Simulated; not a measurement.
**Calculated ⁹¹Zr nuclear quadrupole resonance for ZrO2**

Cell: a diffraction structure from the COD, ions relaxed with PBE at fixed cell.

```cif
data_ZrO2
_symmetry_space_group_name_H-M 'P4_2/nmc:1'
_symmetry_Int_Tables_number 137
_cell_length_a 3.5961
_cell_length_b 3.5961
_cell_length_c 5.1770
_cell_angle_alpha 90.000
_cell_angle_beta 90.000
_cell_angle_gamma 90.000
loop_
_atom_site_label
_atom_site_type_symbol
_atom_site_symmetry_multiplicity
_atom_site_Wyckoff_symbol
_atom_site_fract_x
_atom_site_fract_y
_atom_site_fract_z
Zr Zr 2 a 0.0000 0.0000 0.0000
O O 4 d 0.0000 0.5000 0.2012
```

One atom of each set is listed.

All values are calculated (DFT, LDA, plane waves and PAW, scalar-relativistic, 420 eV cutoff, Γ-centred 8×8×6 k-points, Fermi–Dirac smearing 0.02 eV), not measured.

⁹¹Zr: I = 5/2, Q = -176.0 mb (year-2017 value). Static lattice, zero field.

Task: The simulated lines lie at 3.39, 6.78 MHz. What are |C_Q|, η and |V_zz| at Zr?

Result: For I = 5/2 and η = 0 the lines are 3|C_Q|/20 and twice that; η pulls their ratio below 2. Here |C_Q| = 22.6 MHz, η = 0.00 and |V_zz| = 5.31 × 10²¹ V/m². The calculation gives V_zz positive; the lines don't show the sign. The site has 8 O at 2.08–2.37 Å.

An axis of threefold or higher order runs through Zr, so V_zz lies along it and η is zero.

At this cell the LDA pressure is -7 GPa, so with LDA the cell would shrink if it were relaxed. Without spin–orbit coupling (the program notes it for Zr) the gradients can shift by some per cent, and by up to a factor of two, as the program warns.

The run behind this (6 atoms in its input) needed 5 s on one thread of Intel Xeon 6975P-C (Granite Rapids), with a peak memory of 0.48 GiB. The command was `dft run input.yaml --threads 1 --pin off --max-ram 3072MiB --backend cpu --events-out ev --progress --plain --runs-dir out`. The host was shared, so the time is rough. The program was a development build.
